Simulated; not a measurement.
Crystal: HfGe.

```
Hf Ge
1.0
     3.59577    0.00000    0.00000
     0.00000    3.59577    0.00000
     0.00000    0.00000    3.59577
Hf Ge
1 1
Cartesian
  0.0000 0.0000 0.0000
  1.7979 1.7979 1.7979
```

The cell was built by a generator and needn't be a form met in nature.

| Property | Result |
| --- | --- |
| Program | unnamed code |
| Task | relaxation of cell and atoms |
| Functional | B3LYP |
| Potentials or basis | built-in PAW |
| Cutoff | 420 eV (not typed: the program's choice for these potentials) |
| k mesh | 4 × 4 × 4 |
| Occupations | fermi-dirac, width 0.05 eV |
| Spin | no spin polarisation |

At the start: volume 23.25 Å³/atom.

Task: How do energy, volume and symmetry change on relaxing?

Result: It ends after 5 steps and the volume is 19.66 Å³/atom (-15.4 %); space group Pm-3m (No. 221, to 0.05 Å).

The path:
```
step  energy change (eV)  largest force (eV/Å)  volume (Å³)
   1              0.0000                0.0000        46.49
   2             -0.3418                0.0000        40.02
   3             -0.3459                0.0000        39.10
   4             -0.3462                0.0000        39.32
   5             -0.3444                0.0000        39.32
```

Final structure:
```yaml
crystal:
  lattice:
    - [3.40055, 0.00000, 0.00000]
    - [0.00000, 3.40055, 0.00000]
    - [0.00000, 0.00000, 3.40055]
  atoms:
    - { symbol: Hf, position: [0.00000, 0.00000, 0.00000] }
    - { symbol: Ge, position: [0.50000, 0.50000, 0.50000] }
```

Caveat: the k mesh is coarse (spacing up to 0.44 Å⁻¹), so the values aren't converged, least of all with exact exchange; the volume moved by over 15 %; the plane-wave basis is chosen anew once the cell has moved, so the energies of steps on either side of that aren't comparable; the PAW data sets come from PBE, with cores solved anew for the run's functional, which leaves a small shift of forces and pressure.

Time and hardware: the B3LYP cell relaxation behind this (2 atoms in its input) took 61 s of wall time on one NVIDIA H100 GPU, with 2 threads of AMD EPYC 7R13 (Zen 3). The host was shared, so the time is rough. The program was a development build.
